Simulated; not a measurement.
BeF2 (fluorite), relaxed with r2SCAN, was run under altered settings. All numbers are computed, without spin polarisation but where a row says otherwise.

```yaml
crystal:
  lattice:
    - [0.00000, 2.26098, 2.26098]
    - [2.26098, 0.00000, 2.26098]
    - [2.26098, 2.26098, 0.00000]
  atoms:
    - { symbol: Be, position: [0.00000, 0.00000, 0.00000] }
    - { symbol: F, position: [0.25000, 0.25000, 0.25000] }
    - { symbol: F, position: [0.75000, 0.75000, 0.75000] }
```

The base run's other keys:
```yaml
kpoints:
  mp_grid: { grid: [4, 4, 4] }
hamiltonian:
  xc: hse06
scf:
  occupations: { method: fixed }
  n_extra_bands: 4
```

It takes 11 iterations with 459 plane waves at 420 eV and 8 k points, and leaves a mean stress of -0.71 GPa. The gap over this mesh is 8.567 eV. It ran on 4 threads of Arm Neoverse N1, on a shared host.

Outcomes, with energy and stress as changes against the base:
```tsv
setting	outcome	ΔF (meV/atom)	Δ mean stress (GPa)	gap on the mesh (eV)	iterations	wall time
PBE hybrid, exx coeff 1.0, unscreened	converged	–	-14.6	18.626	20	3.4 s
hamiltonian.xc: r2scan50 (cutoff then 500 eV)	converged	–	-6.2	12.661	15	4.2 s
hamiltonian.xc: hf	converged	–	-0.9	18.903	19	3.3 s
PBE hybrid, exx coeff 0.2, unscreened	converged	–	+1.0	8.742	11	2.6 s
scf.occupations: fermi_dirac 0.001	converged	0.0	0.0	8.567	11	2.8 s
```
A dash marks a value that wasn't obtained or can't be compared. Stress is positive in compression. The base took 2.8 s.

- PBE hybrid, exx coeff 1.0, unscreened. That is 100 % exact exchange, at all ranges, against HSE06's 25 % screened at 0.208 1/Å. The mean stress moves by -14.6 GPa and the gap on the mesh by +10.060 eV (to 18.626). Totals of different functionals aren't comparable.
- hamiltonian.xc: r2scan50. The cutoff follows the functional, from 420 to 500 eV. The mean stress moves by -6.2 GPa and the gap on the mesh by +4.094 eV (to 12.661). It's another functional on the same cell, so totals aren't comparable.
- hamiltonian.xc: hf. The mean stress moves by -0.9 GPa and the gap on the mesh by +10.336 eV (to 18.903). It's another functional on the same cell, so totals aren't comparable.
- PBE hybrid, exx coeff 0.2, unscreened. That is 20 % exact exchange, at all ranges, against HSE06's 25 % screened at 0.208 1/Å. The mean stress moves by +1.0 GPa and the gap on the mesh by +0.175 eV (to 8.742). Totals of different functionals aren't comparable.

Within 1 meV an atom, 0.1 GPa and 0.005 eV of the base stay: scf.occupations: fermi_dirac 0.001.

The program warns that its thresholds are loose for a hybrid's stress.

The meshes of the hybrids are coarse, so their gaps aren't converged to the digits shown.
